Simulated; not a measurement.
# Yb$_{2}$InGe$_{2}$ in the program, relaxation

Input:

```yaml
crystal:
  lattice:
    - [7.18407743, 0.0, 0.0]
    - [0.0, 7.18407743, 0.0]
    - [0.0, 0.0, 4.14493289]
  atoms:
    - { symbol: Ge, position: [0.38086, 0.88086, 0.0] }
    - { symbol: Ge, position: [0.11914, 0.38086, 0.0] }
    - { symbol: Ge, position: [0.61914, 0.11914, 0.0] }
    - { symbol: Ge, position: [0.88086, 0.61914, 0.0] }
    - { symbol: Yb, position: [0.17894, 0.67894, 0.5] }
    - { symbol: Yb, position: [0.32106, 0.17894, 0.5] }
    - { symbol: Yb, position: [0.82106, 0.32106, 0.5] }
    - { symbol: Yb, position: [0.67894, 0.82106, 0.5] }
    - { symbol: In, position: [0.0, 0.0, 0.0] }
    - { symbol: In, position: [0.5, 0.5, 0.0] }
kpoints:
  mp_grid: { grid: [4, 4, 6], shift: [0, 0, 0] }
magnetization:
  spin_polarized: true
scf:
  occupations: { method: fermi_dirac, width: 0.1027 }
  lower_state_search: "off"
hamiltonian:
  pseudopotentials: { kind: paw }
  xc: pbe
basis:
  ecutwfc: 420
  fft_grid_basis: typed
relax:
  max_steps: 60
  cell: { p_target: 20.0 }
output:
  forces: true
  stress: true
  eigenvalues: true
  bader: true
  populations: true
  elf: true
  write_potential: true
  volumetric_format: npy
  dos:
    e_range: [-12, 8]
    de: 0.05
    projected: { site_lists: { Ge: [Ge], In: [In], Yb: [Yb] } }
checkpoint:
  read: saved_state
```

Run with:

```bash
dft run input.yaml --threads 2 --pin off --max-ram 4096MiB --backend cpu --events-out ev --progress --plain --runs-dir out
```

Origin of the cell: a known structure type with other elements, at an estimated volume, so it need not be a known compound.

The saved state is a converged single point of the same cell.

Steps («new basis» is an SCF on plane waves selected anew at the same cell):

```tsv
step	ΔH (meV/atom)	max force component (eV/Å)	P (GPa)	volume (Å³)	SCF iterations	step was
1	0.0	0.297	5.74	213.92	9	accepted
2	-142.7	0.161	21.57	184.15	14	accepted
3	-144.9	0.042	19.76	186.62	11	accepted
4	-145.1	0.015	19.97	186.36	7	accepted
5	-145.1	0.000	20.01	186.32	9	accepted
6	-144.5	0.000	20.00	186.32	11	new basis
```

The starting structure.

Space group P4/mbm (No. 127); the run's cell has a = 7.184 Å, b = 7.184 Å, c = 4.145 Å, α = 90.00°, β = 90.00°, γ = 90.00°. Shortest distances: Ge–Ge 2.42 Å, Ge–In 2.87 Å, Ge–Yb 2.92 Å, In–Yb 3.36 Å.

After:

Space group P4/mbm (No. 127); the run's cell has a = 6.828 Å, b = 6.828 Å, c = 3.996 Å, α = 90.00°, β = 90.00°, γ = 90.00°. Shortest distances: Ge–Ge 2.41 Å, Ge–In 2.70 Å, Ge–Yb 2.79 Å, In–Yb 3.22 Å, Yb–Yb 3.37 Å.

```yaml
crystal:
  lattice:
    - [6.82823, 0.00000, 0.00000]
    - [0.00000, 6.82823, 0.00000]
    - [0.00000, 0.00000, 3.99626]
  atoms:
    - { symbol: Ge, position: [0.37542, 0.87542, 0.00000] }
    - { symbol: Ge, position: [0.12458, 0.37542, 0.00000] }
    - { symbol: Ge, position: [0.62458, 0.12458, 0.00000] }
    - { symbol: Ge, position: [0.87542, 0.62458, 0.00000] }
    - { symbol: Yb, position: [0.17451, 0.67451, 0.50000] }
    - { symbol: Yb, position: [0.32549, 0.17451, 0.50000] }
    - { symbol: Yb, position: [0.82549, 0.32549, 0.50000] }
    - { symbol: Yb, position: [0.67451, 0.82549, 0.50000] }
    - { symbol: In, position: [0.00000, 0.00000, 0.00000] }
    - { symbol: In, position: [0.50000, 0.50000, 0.00000] }
```

* Enthalpy lowered by: 144.5 meV/atom
* Volume change: -12.90 %
* Final pressure: 20.00 GPa
* Relaxation steps listed: 6

Caveats: f shells without a U or exact exchange are poorly placed; no spin-orbit coupling, though heavy elements are present; spin is on but no moment was typed; the relaxation held the start's symmetry, so the end may be a saddle point.

It ran for 2.9 min on 2 threads of Intel(R) Xeon(R) 6975P-C (Granite Rapids) (shared host), peak memory 1.2 GiB, from a saved density.
